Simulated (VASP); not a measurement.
Wanted: the native input for a VASP 6.6.1 run.

| Property | Result |
| --- | --- |
| Task | relaxation of cell and atoms |
| Functional | PBE |
| Potentials or basis | VASP PAW PBE potentials, release 64 (Hf_pv, Si) |
| Cutoff | 600 eV |
| k mesh | 4 × 4 × 4 |
| Occupations | gaussian, width 0.1 eV |
| Spin | no spin polarisation |
| Dipole correction | no |
| Further INCAR settings | ALGO = Normal; EDIFF = 1e-06; IBRION = 2; EDIFFG = -0.04; NSW = 90; ISIF = 3 |

The structure of HfSi2 lies in POSCAR:

```
HfSi2
1.0
    4.6969913274      0.0000000000      0.0000000000
    0.0000000000      4.6969913274      0.0000000000
    0.0000000000      0.0000000000      4.6969913274
Hf Si
2 4
Direct
    0.0000000000      0.0000000000      0.0000000000
    0.5000000000      0.5000000000      0.5000000000
    0.2500000000      0.2500000000      0.2500000000
    0.2500000000      0.7500000000      0.7500000000
    0.7500000000      0.7500000000      0.2500000000
    0.7500000000      0.2500000000      0.7500000000
```

The cell was built by a generator and needn't be a form met in nature.

The input as run:

INCAR

```
PREC = Accurate ; ENCUT = 600
EDIFF = 1E-6 ; ISMEAR = 0
SIGMA = 0.1 ; LREAL = F
LASPH = T ; NELM = 100
ALGO = Normal ; ISIF = 3
LWAVE = F ; LCHARG = F
GGA = PE ; IBRION = 2
NSW = 90 ; EDIFFG = -0.04
```

KPOINTS

```
Automatic mesh
0
Gamma
  4 4 4
```

Potentials or basis: VASP PAW PBE potentials, release 64 (Hf_pv, Si).

Command:

```sh
$ cat potpaw_PBE.64/Hf_pv/POTCAR potpaw_PBE.64/Si/POTCAR > POTCAR
$ mpirun -np 1 vasp_std > vasp.out
```

It gave:

```json
{
  "Relaxed volume": "34.49 Å³/atom",
  "Relaxed cell": "a = 5.915 Å, b = 5.915 Å, c = 5.915 Å, α = 90.00°, β = 90.00°, γ = 90.00°",
  "Space group after relaxing (to 0.05 Å)": "Pn-3m (No. 224)",
  "Energy gained by relaxing": "2993.6 meV/atom",
  "Ionic steps": "4",
  "Pressure after relaxing": "0.1 GPa",
  "Band gap on the k mesh": "none (metal or under the smearing width)"
}
```

Caveat: the volume moved by over 15 % at a fixed basis, so the end points are rough.

Run time: 63 s on 1 thread of AMD EPYC 9R45 (Zen 5), with other jobs on the host, peak memory 0.21 GiB.
